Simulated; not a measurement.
Level of theory: DFT PBE, scalar-relativistic, plane waves, PAW. All cells share a 420 eV cutoff and Γ-centred k meshes spaced at most about 0.3 Å⁻¹ (about 0.25 or finer for metals, 2π included). No spin polarisation.

Temperature and zero-point effects are left out.

Two forms of NbTe7 were relaxed alike.

A.

```
Nb Te
1.0
     9.63760    0.00000    0.00000
    -4.81880    8.34641    0.00000
     0.00000    0.00000    5.38377
Nb Te
1 7
Direct
  0.00000 0.00000 0.00000
  0.70001 0.00000 0.00000
  0.00000 0.70001 0.00000
  0.29999 0.29999 0.00000
  0.29999 0.00000 0.00000
  0.00000 0.29999 0.00000
  0.70001 0.70001 0.00000
  0.00000 0.00000 0.50000
```

B.

```
Nb Te
1.0
     8.84731    0.00000    0.00000
    -4.42365    7.66199    0.00000
     0.00000    0.00000    5.39278
Nb Te
1 7
Cartesian
  0.0000 0.0000 2.6964
  -1.9083 6.2098 2.6964
  0.0000 2.9044 2.6964
  1.9083 6.2098 2.6964
  6.3320 1.4522 2.6964
  4.4237 4.7575 2.6964
  2.5153 1.4522 2.6964
  0.0000 0.0000 0.0000
```

Question: Which would you expect to be lower, and how large is the difference?

Answer: B is lower, by 11 meV/atom. A has space group P6/mmm (No. 191), 54.1 Å³/atom and no gap on its mesh; B has space group P6/mmm (No. 191), 45.7 Å³/atom and no gap. Counting Te atoms around Nb (those within 1.25 times the shortest such distance or 1.15 times the sum of covalent radii, 1.27 where that leaves under three), A and B both have Nb 8. A and B both hold Te–Te units of three or more atoms. Even the lower one lies +0.16 eV/atom against the reference forms of the elements (uncorrected), so neither is stable at this level. Both come from invented guesses. The lowest form computed isn't among them: it has space group R3m (No. 160), 36.5 Å³/atom and lies 90 meV/atom below the best shown.

The k mesh leaves some 4 meV/atom of noise in the energy of each metallic cell. Weakly bound directions are ill-defined at this level, which has no dispersion term (P6/mmm at 54.1 Å³/atom, P6/mmm at 45.7 Å³/atom), and this can change margins and order among such cells. These runs have no spin–orbit coupling, which can matter for Te. Cells relaxed within their symmetry can be saddle points. Some types were kept out of the candidates beforehand, so the set may lack a known form.
